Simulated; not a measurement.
Level: r2SCAN, no spin polarisation; 500 eV; 4×5×6 Γ-centred mesh; fermi-dirac occupations (width 0.1 eV); the program, fixed geometry.

Computed maps in the lattice plane spanned by b (left to right, 5.37 Å, 16 points from zero) and c (bottom to top, 4.37 Å, 13 points from zero), 90° apart, at height 0.702 along a. The fields are smooth PAW ones with compensation charges, not the true ones near nuclei.

Valence density. Digits on a logarithmic scale: 0 up to 0.03 e/Å³, each further digit a factor of 1.6, 9 from 1.3 e/Å³ up:
```
9974247999977799
9984348999987899
9974247999976799
9853335898755578
6545554565433345
3468886433211123
2589998521111111
3699999631122211
3699999631233321
3589998532234322
3468886433344433
5545554555444445
8753235788766678
```

ELF. Ten even steps from '0' (0.01) to '9' (0.87):
```
8993039988864688
4994049945874785
8993039987853587
9960006999632369
7301310376310136
0059995001000001
0599899500000000
0895059800023200
0895059800156510
0599899500134310
0059995000011100
5201310253111113
9950005998533358
```

Problem. The cell is SrSO$_{3}$. Which atoms lie within 0.2 Å of this plane, and where (fractions of b and c)?

Solution. Sr at (0.25, 0.35), O at (0.99, 0.83), O at (0.51, 0.83). The whole cell:
```
CELL_PARAMETERS angstrom
6.44212 0.00000 0.00000
0.00000 5.36818 0.00000
-1.30764 0.00000 4.16784
ATOMIC_POSITIONS crystal
Sr 0.70160 0.25000 0.34730
Sr 0.29840 0.75000 0.65270
S 0.15660 0.25000 0.06390
S 0.84340 0.75000 0.93610
O 0.10810 0.25000 0.67350
O 0.89190 0.75000 0.32650
O 0.32870 0.48550 0.17430
O 0.67130 0.98550 0.82570
O 0.67130 0.51450 0.82570
O 0.32870 0.01450 0.17430
```

Origin: a known structure type with other elements, at an estimated volume, so it need not be a known compound. Caveats: atoms or cell far from equilibrium.

Timing: the run behind this (10 atoms in its input) took 86 s (wall time) on one thread (processor not recorded). The program was a development build.
